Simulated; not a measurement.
YB3N4, ordered on the wurtzite lattice (Pm) with 8 atoms a cell (it has left that coordination) at its r2SCAN geometry, run in a plane-wave code at 2 levels of theory. The calculation is spin-unpolarised, and the structure need not be a phase that has been made.

The r2SCAN input:
```yaml
crystal:
  lattice:
    - [4.4880150761, 0.0, -0.052972429]
    - [0.0, 2.6396094536, 0.0]
    - [-0.056745857, 0.0, 6.0095540214]
  atoms:
    - { symbol: B, position: [0.0498008054, 0.0, 0.7473421828] }
    - { symbol: B, position: [-0.1141377013, 0.5, 0.1827517868] }
    - { symbol: B, position: [0.564430423, 0.5, 0.8398031763] }
    - { symbol: "Y", position: [0.4669129641, 0.0, 0.3954073125] }
    - { symbol: "N", position: [0.7267112345, 0.0, 0.7499841005] }
    - { symbol: "N", position: [0.581439265, 0.5, 0.0912114055] }
    - { symbol: "N", position: [0.2221824984, 0.5, 0.7372179544] }
    - { symbol: "N", position: [0.0026605111, 0.0, 0.2562820812] }
kpoints:
  mp_grid: { grid: [6, 10, 4] }
  band_path:
    path:
      - [0.0, 0.0, 0.0]
      - [0.0, 0.5, 0.0]
      - [0.0, 0.5, 0.5]
      - [0.0, 0.0, 0.5]
      - [-0.5, 0.0, 0.5]
      - [-0.5, 0.5, 0.5]
      - [-0.5, 0.5, 0.0]
      - [-0.5, 0.0, 0.0]
      - [0.0, 0.1, 0.0]
    npoints: 1
hamiltonian:
  xc: r2scan
scf:
  occupations: { method: fermi_dirac, width: 0.02 }
  n_extra_bands: 6
output:
  forces: true
  stress: true
  eigenvalues: true
```

Main results, then, where recorded, the levels near the gap in eV from the Fermi energy (columns number the bands from 0), one row a point of the path (Γ, Z, D, B, A, E, C₂, Y₂, Γ–Z (0.20)):
```
Crystal: 8 atoms, lattice volume = 71.185 Å³
Symmetry: 2 space group operations
Space group: Pm (ITA 6)
```
```
Basis set: ecut = 500 eV, 1809 PW (Γ)
Bands: 26, of which v1, the nominal top of the filled ones, is band 20 counted from 1 (19 counted from 0)
k-points: 84 of 240 (time reversal used)
Free energy (F): -5876.145405 eV
Internal energy: -5876.142969 eV  (E = F + TS)
E sigma→0 (E₀):  -5876.144187 eV
Entropy (-TS):   -0.002437 eV (-0.305 meV/atom)
Fermi energy:    10.724732 eV
--- Forces (eV/Å), atoms counted from 1 ---
  atom   1  B       0.00653      0.00000    -0.00313
  atom   2  B       0.02208      0.00000      0.05618
  atom   3  B     -0.00473      0.00000    -0.01274
  atom   4  Y       0.01936      0.00000    -0.01396
  atom   5  N     -0.01148      0.00000      0.03028
  atom   6  N     -0.01598      0.00000    -0.04005
  atom   7  N     -0.00204      0.00000    -0.00661
  atom   8  N     -0.01351      0.00000    -0.00979
--- Stress (GPa, compression-positive) ---
        0.015678       0.000000       0.156090
        0.000000      -0.098847       0.000000
        0.156087       0.000000      -0.005213
  P = ⅓ Tr σ = -0.0295 GPa (-0.295 kbar)
```
```tsv
band_16	band_17	band_18	band_19	band_20	band_21	band_22
-2.441	-2.296	-1.547	-0.303	0.445	4.585	4.712
-3.039	-2.991	-2.263	-1.840	-0.082	3.597	3.644
-3.772	-2.569	-2.219	-1.161	-0.177	3.041	3.399
-2.435	-2.216	-1.550	-0.411	0.511	3.985	5.569
-3.491	-2.236	-1.831	-0.236	0.488	4.001	5.506
-3.250	-2.708	-2.101	-1.940	0.238	2.977	4.216
-3.714	-2.396	-2.307	-1.356	0.566	2.852	3.712
-3.435	-2.607	-1.790	-0.391	0.334	3.278	5.092
-2.690	-2.189	-1.616	0.025	0.366	4.621	4.851
```

With r2SCAN the bands overlap by 0.20 eV (counted from 1, band 20 peaks at Γ–Z (0.20 of the way from Γ) and band 21 bottoms out at D): no gap.

HSE06. Against the first input these blocks differ (the band path and keys that only write files left aside):
```yaml
kpoints:
  mp_grid: { grid: [4, 6, 4] }
hamiltonian:
  xc: hse06
```

```
Basis set: ecut = 420 eV, 1409 PW (Γ)
Bands: 26, of which v1, the nominal top of the filled ones, is band 20 counted from 1 (19 counted from 0)
k-points: 40 of 96 (time reversal used)
Exchange kernel: α = 0.2500, screened, ω = 0.2079 Å⁻¹, Wigner–Seitz truncation, v(0) = 1040.9259 eV·Å³, q-mesh 4×6×4
hybrid outer 1: dexx = +2.157e-2 eV, tail = 3.56e-5 eV
hybrid outer 2: dexx = +6.951e-7 eV, tail = 8.49e-9 eV, Δε = 1.70e-3 eV, ΔF = 3.83e-3 eV/Å
Free energy (F): -5861.247372 eV
Fermi energy:    10.559951 eV
--- Forces (eV/Å), atoms counted from 1 ---
  atom   1  B       0.04395      0.00000    -0.02579
  atom   2  B       0.03129      0.00000    -0.12313
  atom   3  B       0.00990      0.00000    -0.07410
  atom   4  Y     -0.08741      0.00000      0.16173
  atom   5  N     -0.03445      0.00000    -0.00563
  atom   6  N       0.06963      0.00000      0.01298
  atom   7  N       0.02758      0.00000      0.03893
  atom   8  N     -0.06057      0.00000      0.01490
--- Stress (GPa, compression-positive) ---
       -2.064913       0.000000      -0.643471
        0.000000      -3.563600       0.000000
       -0.643443       0.000000      -0.462682
  P = ⅓ Tr σ = -2.0304 GPa (-20.304 kbar)
```
```tsv
band_16	band_17	band_18	band_19	band_20	band_21	band_22
-2.932	-2.772	-2.099	-0.276	0.481	4.941	5.148
-3.587	-3.463	-2.714	-2.378	0.288	4.052	4.062
-4.409	-3.009	-2.626	-1.673	0.201	3.423	3.815
-2.926	-2.731	-2.085	-0.356	0.552	4.346	6.051
-4.020	-2.703	-2.396	-0.195	0.527	4.437	5.957
-3.845	-3.156	-2.553	-2.397	0.665	3.320	4.682
-4.314	-2.870	-2.838	-1.740	1.007	3.206	4.193
-3.963	-3.186	-2.274	-0.349	0.369	3.669	5.495
-3.224	-2.672	-2.167	-0.061	0.507	5.055	5.236
```

The HSE06 gap is indirect, 0.26 eV (Γ–Z (0.20 of the way from Γ) to D), below the direct gap of 0.57 eV at Γ–Z (0.20 of the way from Γ). With the atoms held, the mean pressure is -2.0 GPa (compression positive). The stress of a hybrid is loosely converged here.

The hybrids run on coarser meshes, which limits their stresses and small splittings of levels.

Totals of different functionals can't be compared.

Spin-orbit coupling is left out.

Where bands overlap, v1 and c1 are numbered by the electron count and aren't everywhere filled or empty.

Overlapping bands make a metal at that level, for which these meshes are coarse; small forces, stresses and energy differences are uncertain. A small overlap in a semilocal functional can be an artefact that a hybrid or GW lifts.

Run times: 5 timed runs behind this (inputs of 8 atoms) needed 6.8 to 89 s of wall time each (median 57 s), on 4 threads of Arm Neoverse V2. For example: r2SCAN single point, 11 s; r2SCAN relaxation, 57 s; HSE06 single point, 76 s. Launch command: `dft run input.yaml --threads 4 --pin off --max-ram 6451MiB --backend cpu --events-out ev --progress --plain --runs-dir out`. This isn't a like-for-like benchmark. The hosts were shared, so the times are rough. The program was a development build.
